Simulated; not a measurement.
Theory: DFT PBE, scalar-relativistic, plane waves, PAW. Cutoff 420 eV, Γ-centred meshes of about 0.25 Å⁻¹ or finer for metals and 0.3 Å⁻¹ for insulators (2π included), Gaussian smearing. No spin polarisation.

Relaxed structures of HfCl₆, with energies over the first row. Coordination counts Cl atoms around Hf (those within 1.25 times the shortest such distance or 1.15 times the sum of covalent radii, 1.27 where that leaves under three).

```json
{"#": "1", "form": "P2/c", "sites": "Hf 2e; Cl 2f, 2f, 4g, 4g", "V (Å³/atom)": "40.8", "coordination": "Hf 6", "ΔE (meV/atom)": "0"}
{"#": "2", "form": "R-3", "sites": "Hf 3a; Cl 18f", "V (Å³/atom)": "36.1", "coordination": "Hf 6", "ΔE (meV/atom)": "241"}
```

A further structure, relaxed alike:

Space group P3m1 (No. 156). a = 7.761 Å, b = 7.761 Å, c = 6.839 Å, α = 90.00°, β = 90.00°, γ = 120.00°
```
atom  site  symmetry       x       y       z
  Hf    1a       3m. 0.0000  0.0000  0.1502
  Cl    3d       .m. 0.8380  0.1620  0.0361
  Cl    1b       3m. 0.3333  0.6667  0.3422
  Cl    1a       3m. 0.0000  0.0000  0.4888
  Cl    1b       3m. 0.3333  0.6667  0.6351
```

Question: Place it among the others.

Answer: It falls between rows 1 and 2, 26 meV/atom above row 1, with space group P3m1 (No. 156) and 51.0 Å³/atom. Counting Cl atoms around Hf, this cell has Hf 4 and row 1 has Hf 6. This cell and row 1 both hold Cl–Cl pairs. Hf is surrounded by 4 Cl at 2.31–2.32 Å; Cl on a site of symmetry m has 1 Hf at 2.31 Å; Cl on a site of symmetry 3m has 1 Cl at 2.00 Å; Cl on a second site of symmetry 3m has 1 Hf at 2.32 Å; 1 more site not described.

Weakly bound directions are ill-defined at this level, which has no dispersion term (P2/c, P3m1, R-3), and this can change margins and order among such cells. Spin–orbit coupling, which can matter for Hf, is left out. A magnetic state wasn't ruled out in cells without spin, among them R-3. Row 1 has imaginary phonons (to 42i cm⁻¹), so it is a saddle point at this level. With atoms moved at random, the further cell came back. Row 2 had no clear such test and can be a saddle point.

Wall-clock times, where recorded: PBE cell relaxation (3 runs, 7 to 14 atoms), 16 s to 5 min each on one thread; PBE phonon run, 6.3 min on 3 threads. They ran on AMD EPYC 9R45 (Zen 5). Launch command of the longest: `dft run input.yaml --threads 3 --pin off --max-ram 7680MiB --backend cpu --events-out ev --progress --plain --runs-dir out`. Each time covers all that its run computed. The hosts were shared, so the times are rough. The program was a development build.
